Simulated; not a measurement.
Structure search for Mg₄Ge₃N

These are results of an electronic-structure code, DFT PBE, scalar-relativistic, plane waves, PAW, not measurements. All cells share a 420 eV cutoff and Γ-centred k meshes spaced at most about 0.3 Å⁻¹ (about 0.25 or finer for metals, 2π included). No spin polarisation.

Energies over the elements count from the elements' standard structures at the same level (N₂ as a molecule), with no fitted energy shifts.

All energies are static (0 K, no zero-point motion). Larger cells and other orderings weren't all tried, so the list isn't exhaustive. For metals, differences of a few meV/atom aren't resolved.

Invented guesses were relaxed alike, and ends that match in structure were merged. ΔE counts from the first row. Coordination counts Ge or N atoms around Mg (for each partner element, those within 1.25 times its shortest distance or 1.15 times the sum of covalent radii, where it is the nearest in units of that sum or under 1.3; a plus sign parts groups by distance over the sum of covalent radii; a slash parts the counts of unlike sites). The ends were matched against large subsets of the Crystallography Open Database and the Materials Project, so a missing match doesn't prove that a structure is unreported.

| # | reached from | type and space group | atoms | Å³/atom | coordination | ΔE (meV/atom) | gap on mesh (eV) | in databases |
| --- | --- | --- | --- | --- | --- | --- | --- | --- |
| 1 | a cell proposed by chemical analogy | P-3m1 (No. 164) | 8 | 17.5 | Mg 3+3/6 | 0 | 0.00 | no match |
| 2 | Mn3CrTe4 type (P-3m1) | P-3m1 (No. 164) | 8 | 17.8 | Mg 3+3/6 | 52 | 0.00 | no match |
| 3 | Mn4Te3Se type (P-6m2) | P-6m2 (No. 187) | 8 | 17.3 | Mg 6 | 94 | 0.00 | no match |
| 4 | a cell proposed by chemical analogy | P6_3/mmc (No. 194) | 16 | 17.3 | Mg 6 | 97 | 0.00 | no match |

The lowest: Space group P-3m1 (No. 164), trigonal, a = 3.199 Å, c = 15.786 Å. Mg on its first site has 3 N at 2.12 Å, 3 Mg at 2.78 Å and 3 Ge at 3.07 Å; Mg on its second site is surrounded by 6 Ge at 2.85–2.90 Å and 6 Mg at 3.20 Å; around Ge on a site of symmetry -3m lie 6 Mg at 2.90 Å and 6 Ge at 3.20 Å; Ge on a site of symmetry 3m has 3 Mg at 2.85 Å, 3 Mg at 3.07 Å and 6 Ge at 3.20 Å; N has 6 Mg at 2.12 Å. Its energy over the elements is −0.26 eV/atom. It lies below the elements, which doesn't yet make it stable against other compounds or structures. An observed structure of this formula, if there is one, may be missing.

```
Mg Ge N
1.0
     3.19870    0.00000    0.00000
    -1.59935    2.77016    0.00000
     0.00000    0.00000   15.78562
Mg Ge N
4 3 1
Direct
  0.66667 0.33333 0.93417
  0.33333 0.66667 0.06584
  0.66667 0.33333 0.64145
  0.33333 0.66667 0.35855
  0.00000 0.00000 0.50000
  0.66667 0.33333 0.22083
  0.33333 0.66667 0.77917
  0.00000 0.00000 0.00000
```

The second: Space group P-3m1 (No. 164), trigonal, a = 3.199 Å, c = 16.048 Å. Mg on its first site is surrounded by 3 N at 2.13 Å, 3 Mg at 2.80 Å and 3 Ge at 3.11 Å; Mg on its second site is surrounded by 6 Ge at 2.89–2.90 Å and 6 Mg at 3.20 Å; around Ge on a site of symmetry -3m lie 6 Mg at 2.90 Å and 6 Ge at 3.20 Å; N is surrounded by 6 Mg at 2.13 Å, 6 N at 3.20 Å and 2 Ge at 3.56 Å; 1 more site not described. Counting Ge or N atoms around Mg, the first and the second both have Mg 3+3/6. Cells relaxed within their symmetry can be saddle points. Some types were kept out of the candidates beforehand, so the set may lack a known form.
